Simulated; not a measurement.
Method: DFT PBE, scalar-relativistic, plane waves, PAW. Settings: cutoff 420 eV, Γ-centred meshes spaced at most about 0.3 Å⁻¹, and about 0.25 Å⁻¹ or finer for metals (2π included), Gaussian smearing. No spin polarisation.

Formation energies are uncorrected and refer to the elements' standard structures at the same level (N₂ as a molecule).

All energies are static (0 K, no zero-point motion). The comparison covers the computed candidates alone. The cell is a metal run without spin; a magnetic state may lie lower.

A search for Sc₂InN₂ gave 5 distinct relaxed structures. Coordination counts N atoms around In and Sc (those within 1.25 times the shortest such distance or 1.15 times the sum of covalent radii; the shortest distance is added where it is long for a bond). Cells relaxed within their symmetry can be saddle points.

Q: Which structure of Sc₂InN₂ came out lowest?

A: The one with space group R3m (No. 160), reached from: a relaxed cell, shaken at random and relaxed again. It has a = 3.492 Å, c = 23.965 Å, 16.9 Å³/atom, no gap on the mesh. Sc on its first site has 4 N at 2.08–2.10 Å, 9 Sc at 3.39–3.49 Å and 3 In at 3.40 Å; around Sc on its second site lie 3 N at 2.11 Å, 3 In at 3.24 Å and 1 N at 3.24 Å; In has 1 N at 2.21 Å and 6 Sc at 3.24–3.40 Å; N on its first site has 4 Sc at 2.10–2.11 Å; 1 more site not described. Its energy over the elements is −1.21 eV/atom. It lies below the elements, which doesn't yet make it stable against other compounds or structures. An observed structure of this formula, if there is one, may be missing.

```cif
data_structure
_symmetry_space_group_name_H-M 'R3m:H'
_symmetry_Int_Tables_number 160
_cell_length_a 3.4920
_cell_length_b 3.4920
_cell_length_c 23.9646
_cell_angle_alpha 90.000
_cell_angle_beta 90.000
_cell_angle_gamma 120.000
_cell_volume 253.08
loop_
_atom_site_label
_atom_site_type_symbol
_atom_site_symmetry_multiplicity
_atom_site_Wyckoff_symbol
_atom_site_fract_x
_atom_site_fract_y
_atom_site_fract_z
_atom_site_occupancy
Sc1 Sc 3 a 0.33333 0.66667 0.25423 1
Sc2 Sc 3 a 0.33333 0.66667 0.03447 1
In1 In 3 a 0.00000 0.00000 0.14018 1
N1 N 3 a 0.66667 0.33333 0.00870 1
N2 N 3 a 0.00000 0.00000 0.23250 1
```

Q: How much higher is the P4/mmm structure with 16.6 Å³/atom and coordination Sc 4, In 8 from 4.1 Å (reached from: random cell)?

A: 0.80 eV/atom. It has no gap on its mesh.

Q: How much higher is the P-3m1 structure with 18.2 Å³/atom and coordination Sc 4, In 6 from 3.6 Å (reached from: HoAl2Si2 type (P-3m1))?

A: 102 meV/atom. It has no gap on its mesh.

Some structure types and database cells were kept out of the candidates from the start, so a known form may be missing.
